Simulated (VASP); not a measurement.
# CdTe: NMR shieldings and orbital susceptibility

CdTe, F-43m (no. 216), 2 atoms in the cell. PBE, GIPAW shieldings; PAW potentials Te, Cd (PBE set).

## Input

INCAR:
```
GGA = PE
PREC = Accurate
ENCUT = 700
EDIFF = 1E-9
LREAL = F
LASPH = T
ALGO = Normal
NELM = 120
LWAVE = F
LCHARG = F
LCHIMAG = T
LNMR_SYM_RED = T
NLSPLINE = T
ISMEAR = 0
SIGMA = 0.01
KPAR = 2
```

KPOINTS:
```
Automatic mesh
0
Gamma
  10 10 10
  0 0 0
```

POSCAR:
```
CdTe
1.0
    0.0000000000      3.2050000000      3.2050000000
    3.2050000000      0.0000000000      3.2050000000
    3.2050000000      3.2050000000      0.0000000000
Te Cd
1 1
Direct
    0.7500000000      0.7500000000      0.7500000000
    0.0000000000      0.0000000000      0.0000000000
```

Commands:
```
cat potpaw_PBE.64/Te/POTCAR potpaw_PBE.64/Cd/POTCAR > POTCAR
mpirun -np 2 vasp_std > vasp.out
```

## Result

- Orbital susceptibility (1e-6 cm³ per mole of cells): -138.2

Absolute shieldings:

| Atoms | Isotropic (ppm) | Span (ppm) |
|---|---|---|
| Te1 | 2929.7 | 0.0 |
| Cd1 | 2814.6 | 0.0 |

Two forms of the response, pGv and vGv, give -138.2 and -129.2 x 10^-6 cm³/mol for the orbital susceptibility of the cell.

The shieldings include the G = 0 term, which follows from the susceptibility (pGv form unless LVGVAPPL = T).

Limits: The pGv and vGv forms of the susceptibility differ by more than 5 %, and the shieldings take over part of that uncertainty through the G = 0 term; the response is non-relativistic, which costs accuracy next to heavy atoms.

VASP 6.6.1 took 762 s on 2 cores (Intel Xeon Platinum 8259CL @ 2.50GHz (Skylake/Cascade Lake)), a shared host.
